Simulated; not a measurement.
AgBr (rocksalt) under strain

Rocksalt AgBr, relaxed with r2SCAN. Space group Fm-3m (No. 225), cubic; conventional cell a = 5.785 Å, 24.21 Å³ an atom. Ag has 6 Br at 2.89 Å; Br has 6 Ag at 2.89 Å.

The axes x, y and z are those of this cell:
```yaml
crystal:
  lattice:
    - [0.00000, 2.89273, 2.89273]
    - [2.89273, 0.00000, 2.89273]
    - [2.89273, 2.89273, 0.00000]
  atoms:
    - { symbol: Ag, position: [0.00000, 0.00000, 0.00000] }
    - { symbol: Br, position: [0.50000, 0.50000, 0.50000] }
```

Unstrained: With PBE the valence top lies at L and the conduction bottom at Γ, 0.678 eV higher; the smallest vertical gap, at Γ, is 2.529 eV. With r2SCAN the valence top lies at L and the conduction bottom at Γ, 1.293 eV higher; the smallest vertical gap, at Γ, is 3.205 eV. HSE06 gives an indirect gap of 2.030 eV, from L to Γ; the least direct gap is 3.774 eV at Γ. Meshes: PBE 8×8×8, r2SCAN 8×8×8, HSE06 6×6×6. Strains are changes of length per length. After each strain the atoms were relaxed again with r2SCAN within the symmetry that the strain leaves, so tilts or polar shifts that break it weren't tested; points keep the names that they have in the unstrained zone. Calculated for a static, non-magnetic cell.

Changes of the least gap in eV (an overlap counts as a negative gap):
```
                                                                   strain  volume change (%)  space group     PBE  r2SCAN   HSE06  energy rise, r2SCAN (meV/atom)
                                         isotropic +1.5 % on every length               +4.6        Fm-3m  +0.017  +0.005  +0.018                             6.6
                                         isotropic +3.0 % on every length               +9.3        Fm-3m  +0.041  +0.018  +0.042                            24.7
epitaxial +3.0 % in the plane normal to [111], free normal strain -4.37 %               +1.5         R-3m  -0.043  -0.050  -0.053                             4.9
             epitaxial -1.0 % in the xy plane, free normal strain +1.05 %               -1.0       I4/mmm  -0.064  -0.066  -0.073                             1.0
                                                  uniaxial -1.5 % along x               -1.5       I4/mmm  -0.049  -0.048  -0.055                             1.2
```

Isotropic +1.5 % on every length. HSE06: the gap goes from 2.030 to 2.048 eV (+0.018 eV). Stress change with r2SCAN, compression positive: xx -1.80, yy -1.80, zz -1.80 GPa. For HSE06, dE_g/d ln V = 0.4 eV over this step.

Isotropic +3.0 % on every length. HSE06: the gap goes from 2.030 to 2.072 eV (+0.042 eV). Stress change with r2SCAN, compression positive: xx -3.18, yy -3.18, zz -3.18 GPa. For HSE06, dE_g/d ln V = 0.5 eV over this step.

Epitaxial +3.0 % in the plane normal to [111], free normal strain -4.37 %. HSE06: the gap goes from 2.030 to 1.977 eV (-0.053 eV); the L points, equivalent before, split by 38 meV, and the valence top lies at those like (0, 0, 1/2). Stress change with r2SCAN, compression positive: xx -0.72, yy -0.72, zz -0.72, xy +0.36, xz +0.36, yz +0.36 GPa.

Epitaxial -1.0 % in the xy plane, free normal strain +1.05 %. HSE06: the gap goes from 2.030 to 1.957 eV (-0.073 eV). Stress change with r2SCAN, compression positive: xx +0.72, yy +0.72, zz +0.03 GPa.

Uniaxial -1.5 % along x, other directions held. HSE06: the gap goes from 2.030 to 1.975 eV (-0.055 eV). Stress change with r2SCAN, compression positive: xx +1.10, yy +0.55, zz +0.55 GPa.

Spin-orbit coupling is left out.

The meshes of the hybrids are coarse, so their gaps aren't converged to the digits shown.

Wall time of the runs with 2 atoms in the input: PBE single point (6 runs), 0.94 to 1.6 s each; r2SCAN single point (6 runs), 2.3 to 4.2 s each; HSE06 single point (6 runs), 46 to 59 s each. They ran on 2 threads (processor not recorded). Launch command: `dft run input.yaml --threads 2 --pin off --max-ram 2211MiB --backend cpu --events-out ev --progress --plain --runs-dir out`. Each time covers all that its run computed. The program was a development build.
